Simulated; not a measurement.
**GeSi (zincblende) under strain**

GeSi (zincblende), relaxed with r2SCAN in a plane-wave code. Space group F-43m (No. 216), cubic; conventional cell a = 5.545 Å, 21.31 Å³ an atom. Ge has 4 Si at 2.40 Å; Si has 4 Ge at 2.40 Å.

The axes x, y and z are those of this cell:
```yaml
crystal:
  lattice:
    - [0.00000, 2.77233, 2.77233]
    - [2.77233, 0.00000, 2.77233]
    - [2.77233, 2.77233, 0.00000]
  atoms:
    - { symbol: Ge, position: [0.00000, 0.00000, 0.00000] }
    - { symbol: Si, position: [0.25000, 0.25000, 0.25000] }
```

Unstrained: With PBE the valence top lies at Γ and the conduction bottom at Γ–X (0.84 of the way from Γ), 0.563 eV higher; the smallest vertical gap, at Γ, is 1.646 eV. The r2SCAN gap is indirect, 0.773 eV (Γ to Γ–X (0.84 of the way from Γ)), below the direct gap of 2.154 eV at Γ. The HSE06 gap is indirect, 1.099 eV (Γ to Γ–X (0.84 of the way from Γ)), below the direct gap of 2.555 eV at Γ. Meshes: PBE 8×8×8, r2SCAN 8×8×8, HSE06 6×6×6. Strains are changes of length per length. After each strain the atoms were relaxed again with r2SCAN within the symmetry that the strain leaves, so tilts or polar shifts that break it weren't tested; points keep the names that they have in the unstrained zone. The calculation is spin-unpolarised, and the structure need not be a phase that has been made.

Changes of the least gap in eV (an overlap counts as a negative gap):

| strain | volume change (%) | space group | PBE | r2SCAN | HSE06 | energy rise, r2SCAN (meV/atom) |
| --- | --- | --- | --- | --- | --- | --- |
| isotropic +2.0 % on every length | +6.1 | F-43m | +0.089 | +0.082 | +0.083 | 18.8 |
| epitaxial -3.0 % in the xy plane, free normal strain +2.10 % | -3.9 | I-4m2 | -0.355 | -0.368 | -0.369 | 21.2 |
| uniaxial +0.5 % along z | +0.5 | I-4m2 | -0.019 | -0.021 | -0.021 | 0.2 |
| isotropic +3.0 % on every length | +9.3 | F-43m | +0.017 | +0.092 | +0.103 | 40.9 |
| epitaxial -5.0 % in the plane normal to [111], free normal strain +2.03 % | -7.9 | R3m | -0.654 | -0.676 | -0.678 | 77.4 |

Isotropic +2.0 % on every length. HSE06: the gap goes from 1.099 to 1.182 eV (+0.083 eV); the edges go from Γ → Γ–X (0.84) to Γ → Γ–X (0.83). Stress change with r2SCAN, compression positive: xx -4.40, yy -4.40, zz -4.40 GPa.

Epitaxial -3.0 % in the xy plane, free normal strain +2.10 %. HSE06: the gap goes from 1.099 to 0.730 eV (-0.369 eV); with r2SCAN the top three valence levels at Γ, degenerate before, become 2+1 from the top over 440 meV. Stress change with r2SCAN, compression positive: xx +5.49, yy +5.49, zz -0.02 GPa.

Uniaxial +0.5 % along z, other directions held. HSE06: the gap goes from 1.099 to 1.078 eV (-0.021 eV); with r2SCAN the top three valence levels at Γ, degenerate before, become 2+1 from the top over 40 meV. Stress change with r2SCAN, compression positive: xx -0.26, yy -0.26, zz -0.74 GPa.

Isotropic +3.0 % on every length. HSE06: the gap goes from 1.099 to 1.202 eV (+0.103 eV); the edges go from Γ → Γ–X (0.84) to Γ → L. Stress change with r2SCAN, compression positive: xx -6.14, yy -6.14, zz -6.14 GPa.

Epitaxial -5.0 % in the plane normal to [111], free normal strain +2.03 %. PBE: gap 0.56 before, none (overlap 0.09) after (eV); it has closed. HSE06: the gap goes from 1.099 to 0.421 eV (-0.678 eV); the edges go from Γ → Γ–X (0.84) to Γ → X; with r2SCAN the top three valence levels at Γ, degenerate before, become 2+1 from the top over 896 meV. Stress change with r2SCAN, compression positive: xx +8.35, yy +8.35, zz +8.35, xy -4.19, xz -4.19, yz -4.19 GPa.

The runs are scalar-relativistic, without spin-orbit coupling.

Where an edge lies off the special points, it is a point of the mesh or the k point where a search put PBE's edge or least direct gap, reused for the other functionals, whose own edges may lie a little apart.

The meshes of the hybrids are coarse, so their gaps aren't converged to the digits shown.

The splittings at Γ are without spin-orbit coupling, which regroups them where it is of like size or larger.

Wall-clock times with 2 atoms in the input: PBE single point (6 runs), 4.6 to 5.9 s each; r2SCAN single point (6 runs), 8.7 to 13 s each; HSE06 single point (6 runs), 2.9 to 4.8 min each. They ran on 2 threads (processor not recorded). Launch command: `dft run input.yaml --threads 2 --pin off --max-ram 2211MiB --backend cpu --events-out ev --progress --plain --runs-dir out`. This isn't a like-for-like benchmark. The program was a development build.
